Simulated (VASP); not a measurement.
# ZnSe: gap renormalisation by electron-phonon coupling

ZnSe, F-43m (no. 216), 2 atoms in the cell. PBEsol, electron-phonon self-energy by perturbation theory (Fan-Migdal and Debye-Waller); PAW potentials Se, Zn (PBE set).

Dense mesh (KPOINTS_ELPH): 12 × 12 × 12; Supercell: 3 × 3 × 3.

## Input

INCAR.step1:
```
SYSTEM = ZnSe
ALGO = Normal ; EDIFF = 1E-8
EDIFFG = -0.001 ; EFERMI = MIDGAP
ENCUT = 360 ; GGA = PS
IBRION = 2 ; ISIF = 3
ISMEAR = 0 ; LASPH = .TRUE.
LCHARG = .FALSE. ; LREAL = .FALSE.
LWAVE = .FALSE. ; NELM = 100
NSW = 60 ; PREC = Accurate
SIGMA = 0.01
```

INCAR.step2, as INCAR.step1 but for:
```
- EDIFFG = -0.001
- IBRION = 2
- ISIF = 3
- NSW = 60
+ LEPSILON = .TRUE.
```

INCAR.step3:
```
SYSTEM = ZnSe
ALGO = Normal ; EDIFF = 1E-7
EFERMI = MIDGAP ; ELPH_POT_GENERATE = .TRUE.
ELPH_POT_LATTICE = 0.0000000000 2.8165281378 2.8165281378 2.8165281378 0.0000000000 2.8165281378 2.8165281378 2.8165281378 0.0000000000 ; ENCUT = 360
GGA = PS ; IBRION = 6
ISMEAR = 0 ; KPAR = 2
LASPH = .TRUE. ; LCHARG = .FALSE.
LREAL = .FALSE. ; LWAVE = .FALSE.
NELM = 100 ; NFREE = 2
NSW = 1 ; PHON_BORN_CHARGES = -2.03115 0.00000 0.00000 0.00000 -2.03115 0.00000 0.00000 0.00000 -2.03115 2.03115 0.00000 0.00000 0.00000 2.03115 0.00000 0.00000 0.00000 2.03115
PHON_DIELECTRIC = 7.65236 0.00000 0.00000 0.00000 7.65236 0.00000 0.00000 0.00000 7.65236 ; POTIM = 0.015
PREC = Accurate ; SIGMA = 0.01
```

INCAR.step4:
```
SYSTEM = ZnSe
ALGO = Normal ; EDIFF = 1E-8
EFERMI = MIDGAP ; ELPH_IGNORE_IMAG_PHONONS = .TRUE.
ELPH_MODE = RENORM ; ELPH_NBANDS = -2
ELPH_SELFEN_DELTA = 0.01 ; ELPH_SELFEN_TEMPS = 0 100 200 300 400 500 600
ENCUT = 360 ; ENCUTLR = 80
GGA = PS ; ISMEAR = 0
KPAR = 8 ; KPOINTS_OPT_MODE = 2
LASPH = .TRUE. ; LCHARG = .FALSE.
LREAL = .FALSE. ; LWAVE = .FALSE.
NELM = 100 ; PREC = Accurate
SIGMA = 0.01
```

KPOINTS.step1:
```
k-points
0
Gamma
  9 9 9
```

KPOINTS.step2:
```
k-points
0
Gamma
  10 10 10
```

KPOINTS.step3:
```
Automatic mesh
0
Gamma
  2 2 2
  0 0 0
```

KPOINTS.step4:
```
Automatic mesh
0
Gamma
  8 8 8
  0 0 0
```

KPOINTS_ELPH:
```
Automatic mesh
0
Gamma
  12 12 12
  0 0 0
```

POSCAR.step1:
```
ZnSe
1.0
    0.0000000000      2.8338000000      2.8338000000
    2.8338000000      0.0000000000      2.8338000000
    2.8338000000      2.8338000000      0.0000000000
Se Zn
1 1
Direct
    0.7500000000      0.7500000000      0.7500000000
    0.0000000000      0.0000000000      0.0000000000
```

POSCAR.step2:
```
Se Zn
 1.0000000000000000
     0.0000000000000000    2.8165281378101374    2.8165281378101374
     2.8165281378101374   -0.0000000000000000    2.8165281378101374
     2.8165281378101374    2.8165281378101374   -0.0000000000000000
 Se  Zn
   1   1
Direct
  0.7499999999999999  0.7499999999999999  0.7499999999999999
  0.0000000000000000  0.0000000000000000 -0.0000000000000000
```

POSCAR.step3:
```
Se Zn
 1.0000000000000000
     0.0000000000000000    8.4495844134304114    8.4495844134304114
     8.4495844134304114    0.0000000000000000    8.4495844134304114
     8.4495844134304114    8.4495844134304114    0.0000000000000000
 Se  Zn
  27  27
Direct
  0.2500000000000000  0.2500000000000000  0.2500000000000000
  0.2500000000000000  0.2500000000000000  0.5833333333333333
  0.2500000000000000  0.2500000000000000  0.9166666666666667
  0.2500000000000000  0.5833333333333333  0.2500000000000000
  0.2499999999999999  0.5833333333333334  0.5833333333333334
  0.2499999999999998  0.5833333333333330  0.9166666666666670
  0.2500000000000000  0.9166666666666667  0.2500000000000000
  0.2499999999999998  0.9166666666666665  0.5833333333333335
  0.2500000000000001  0.9166666666666666  0.9166666666666666
  0.5833333333333333  0.2500000000000000  0.2500000000000000
  0.5833333333333334  0.2499999999999999  0.5833333333333334
  0.5833333333333330  0.2499999999999998  0.9166666666666670
  0.5833333333333334  0.5833333333333334  0.2499999999999999
  0.5833333333333334  0.5833333333333334  0.5833333333333334
  0.5833333333333334  0.5833333333333334  0.9166666666666666
  0.5833333333333333  0.9166666666666667  0.2500000000000000
  0.5833333333333331  0.9166666666666664  0.5833333333333336
  0.5833333333333336  0.9166666666666669  0.9166666666666664
  0.9166666666666667  0.2500000000000000  0.2500000000000000
  0.9166666666666665  0.2499999999999998  0.5833333333333335
  0.9166666666666666  0.2500000000000001  0.9166666666666666
  0.9166666666666667  0.5833333333333333  0.2500000000000000
  0.9166666666666664  0.5833333333333331  0.5833333333333336
  0.9166666666666669  0.5833333333333336  0.9166666666666664
  0.9166666666666666  0.9166666666666666  0.2500000000000001
  0.9166666666666666  0.9166666666666666  0.5833333333333334
  0.9166666666666666  0.9166666666666666  0.9166666666666666
  0.0000000000000000  0.0000000000000000 -0.0000000000000000
  0.0000000000000000  0.0000000000000000  0.3333333333333333
  0.0000000000000000  0.0000000000000000  0.6666666666666666
  0.0000000000000000  0.3333333333333333 -0.0000000000000000
 -0.0000000000000001  0.3333333333333333  0.3333333333333334
  0.0000000000000001  0.3333333333333335  0.6666666666666665
  0.0000000000000000  0.6666666666666666 -0.0000000000000000
  0.0000000000000001  0.6666666666666667  0.3333333333333333
 -0.0000000000000001  0.6666666666666665  0.6666666666666667
  0.3333333333333333  0.0000000000000000 -0.0000000000000000
  0.3333333333333333 -0.0000000000000001  0.3333333333333334
  0.3333333333333335  0.0000000000000001  0.6666666666666665
  0.3333333333333333  0.3333333333333333 -0.0000000000000000
  0.3333333333333333  0.3333333333333333  0.3333333333333333
  0.3333333333333333  0.3333333333333333  0.6666666666666667
  0.3333333333333333  0.6666666666666666 -0.0000000000000000
  0.3333333333333335  0.6666666666666669  0.3333333333333331
  0.3333333333333331  0.6666666666666664  0.6666666666666669
  0.6666666666666666  0.0000000000000000 -0.0000000000000000
  0.6666666666666667  0.0000000000000001  0.3333333333333333
  0.6666666666666665 -0.0000000000000001  0.6666666666666667
  0.6666666666666666  0.3333333333333333 -0.0000000000000000
  0.6666666666666669  0.3333333333333335  0.3333333333333331
  0.6666666666666664  0.3333333333333331  0.6666666666666669
  0.6666666666666666  0.6666666666666666 -0.0000000000000000
  0.6666666666666666  0.6666666666666666  0.3333333333333334
  0.6666666666666666  0.6666666666666666  0.6666666666666666
```

Commands (each step's output is kept before the next begins):
```
cat potpaw_PBE.64/Se/POTCAR potpaw_PBE.64/Zn/POTCAR > POTCAR
cp INCAR.step1 INCAR
cp KPOINTS.step1 KPOINTS
cp POSCAR.step1 POSCAR
mpirun -np 8 vasp_std > vasp.out
cp CONTCAR POSCAR
cp INCAR.step2 INCAR
cp KPOINTS.step2 KPOINTS
cp POSCAR.step2 POSCAR
mpirun -np 8 vasp_std > vasp.out
cp INCAR.step3 INCAR
cp KPOINTS.step3 KPOINTS
cp POSCAR.step3 POSCAR
mpirun -np 8 vasp_std > vasp.out
cp CONTCAR_ELPH POSCAR
cp INCAR.step4 INCAR
cp KPOINTS.step4 KPOINTS
mpirun -np 8 vasp_std > vasp.out
```

## Result

- Zero-point change of the fundamental gap (meV): -24.3
- Zero-point change of the direct gap (meV): -24.3
- Change of the fundamental gap at 300 K (meV): -84.4
- Gap without the coupling (eV): 1.241

Change of the gap by electron-phonon coupling:

| T (K) | fundamental (meV) | direct (meV) |
|---|---|---|
| 0 | -24.3 | -24.3 |
| 100 | -35.7 | -35.7 |
| 200 | -58.6 | -58.6 |
| 300 | -84.4 | -84.4 |
| 400 | -111.1 | -111.1 |
| 500 | -138.2 | -138.2 |
| 600 | -165.4 | -165.4 |

Limits: In a polar crystal the result changes slowly with the q mesh; points of the mesh where the interpolated phonons come out imaginary (near Gamma, with a small supercell) are skipped; the supercell of the potential isn't shown to be converged; the gap is that between points of the mesh, which can miss the true band edges.

VASP 6.6.1 took 3726 s on 8 cores (Intel Xeon 6975P-C (Granite Rapids)), a shared host.
